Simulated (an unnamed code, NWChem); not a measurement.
A small benchmark: dipole moment

6 molecules with halogens; the dipole moment in D, computed less measured. Shapes, held fixed at every level: PBE0-D4/def2-TZVP. No vibrational averaging. Dipoles are compared by magnitude; molecules under 1 D, whose direction can flip, are left out. Programs: unnamed code, NWChem 7.3.0. Measured values: NIST CCCBDB.

Levels: A = r2SCAN-D4/def2-TZVPP; B = M06-2X/6-311+G**; C = B3LYP-D4/def2-TZVPP.

| molecule | measured | A | B | C |
| --- | --- | --- | --- | --- |
| PF3 (phosphorus trifluoride) | 1.03 | -0.18 | +0.46 | +0.02 |
| CHF3 (SMILES FC(F)F) | 1.65 | -0.15 | +0.15 | -0.08 |
| SiH2Cl2 (SMILES Cl[SiH2]Cl) | 1.13 | -0.02 | +0.60 | +0.01 |
| SO2F2 (sulfuryl fluoride) | 1.12 | +0.02 | -0.17 | +0.01 |
| C2H4F2 (1,1-difluoroethane) | 2.27 | -0.13 | +0.21 | -0.07 |
| C2H5Cl (chloroethane) | 2.05 | +0.05 | +0.18 | -0.01 |

Problem. Sum up the errors.

Solution. 
| level | kind | mean error | mean absolute error | worst case |
| --- | --- | --- | --- | --- |
| r2SCAN-D4/def2-TZVPP | meta-GGA | -0.068 | 0.092 | PF3 |
| M06-2X/6-311+G** | global hybrid | +0.238 | 0.295 | SiH2Cl2 |
| B3LYP-D4/def2-TZVPP | global hybrid | -0.020 | 0.033 | CHF3 |

On this set B3LYP-D4/def2-TZVPP has the smallest mean absolute error and M06-2X/6-311+G** the largest. r2SCAN-D4/def2-TZVPP is too low in 4 of 6; M06-2X/6-311+G** is too high in 5 of 6. The levels differ in basis as well as in method. The set is small.

The large M06-2X/6-311+G** errors are concentrated in PF3 and SiH2Cl2, at +0.46 and +0.60 D, while the three carbon compounds are overestimated by much less. Polar bonds to phosphorus and silicon need flexible d functions to polarise the central atom and allow back-donation from the halogen. The single d set of 6-311+G** probably leaves these bonds too ionic, though the functional itself may contribute. SO2F2 breaks the pattern with an error of -0.17 D, but its dipole is the small difference between opposing S–O and S–F contributions, so overly polar bonds need not raise the total. In PF3 the phosphorus lone pair likewise opposes the P–F bond moments, which makes the net value sensitive to small shifts of charge.

r2SCAN's clear underestimates are all in fluorides, PF3, CHF3 and 1,1-difluoroethane, whereas SO2F2 and both chlorides lie close to experiment. B3LYP's close agreement supports its use for the net dipoles of similar molecules, but doesn't show that the individual bond moments are right, since errors in them can cancel.

Wall time of the runs: B3LYP-D4/def2-TZVPP single point in the unnamed code (6 runs, 4 to 8 atoms), 0.85 to 2.9 s each on 2 to 4 threads; r2SCAN-D4/def2-TZVPP single point in the unnamed code (6 runs, 4 to 8 atoms), 1.3 to 4.1 s each on 2 to 4 threads; PBE0-D4/def2-TZVP vibrational analysis in the unnamed code (6 runs, 4 to 8 atoms), 10 to 87 s each on 2 to 4 threads. They ran on various AMD EPYC, Arm Neoverse and Intel Xeon processors (where recorded). The times give a sense of scale, and aren't a controlled comparison. Some hosts were shared, so the times are rough. The unnamed code was a development build.
